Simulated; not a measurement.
Runs of the program on CuTe. The structure is hexagonal, space group P-6m2 (No. 187). The conventional cell has a = 3.862 Å, b = 3.862 Å, c = 3.769 Å, α = 90.00°, β = 90.00°, γ = 120.00°. Cu (site symmetry -6m2) is surrounded by 6 Te at 2.92 Å. Te (site symmetry -6m2) is surrounded by 6 Cu at 2.92 Å. The cell comes from a database or a generator and needn't be the stable form of this composition.

```csv
level,spin,U,fixed moment (μB),cutoff (eV),gap on the mesh (eV),pressure (GPa),moment (μB)
PBE+U,"collinear, random start",Cu d U = 3 eV,-,218,none,-5.4,0.00
PBEsol+U,"collinear, ferromagnetic start",Cu d U = 8 eV,1.0,219,-,-5.2,-
PBE+U,"collinear, ferromagnetic start",Cu d U = 3 eV,-,218,none,-5.4,0.00
PBE,"collinear, random start",-,-,218,none,-6.1,0.00
PBEsol+U,"collinear, ferromagnetic start",Cu d U = 3 eV,-,219,none,(a),0.00
```

Alike in all rows: task single point; potentials or basis all-electron LAPW, scalar-relativistic; cell as given; k mesh 6 × 6 × 5; smearing gaussian 0.05 eV; basis error allowed 0.001 eV/atom.

Problem. Estimate the missing entries.

Solution. (a) -8.6.

Caveats: the k mesh is thin for a metal, which can move the energy by tens of meV per atom; U is the effective U less J, on atomic orbitals that reach past the spheres (some runs); the U is typed as a test and isn't derived for this compound (some runs); the starting moments weren't kept (some runs); the total moment is fixed, so each spin has its own Fermi level (some runs).

A k mesh can miss the band edges, and the runs leave out spin-orbit coupling on Te.

A gap of «none» marks a metal or a gap under the smearing width.

Wall time of the runs with 2 atoms in the input: PBEsol+U single point (2 runs), 52 to 66 s each; PBE+U single point (2 runs), 60 to 63 s each; PBE single point, 65 s. They ran on one thread of Arm Neoverse N1. Launch command: `dft run input.yaml --threads 1 --pin off --max-ram 3072MiB --backend cpu --events-out ev --progress --plain --runs-dir out`. Each time covers all that its run computed. The hosts were shared, and the program was a development build.
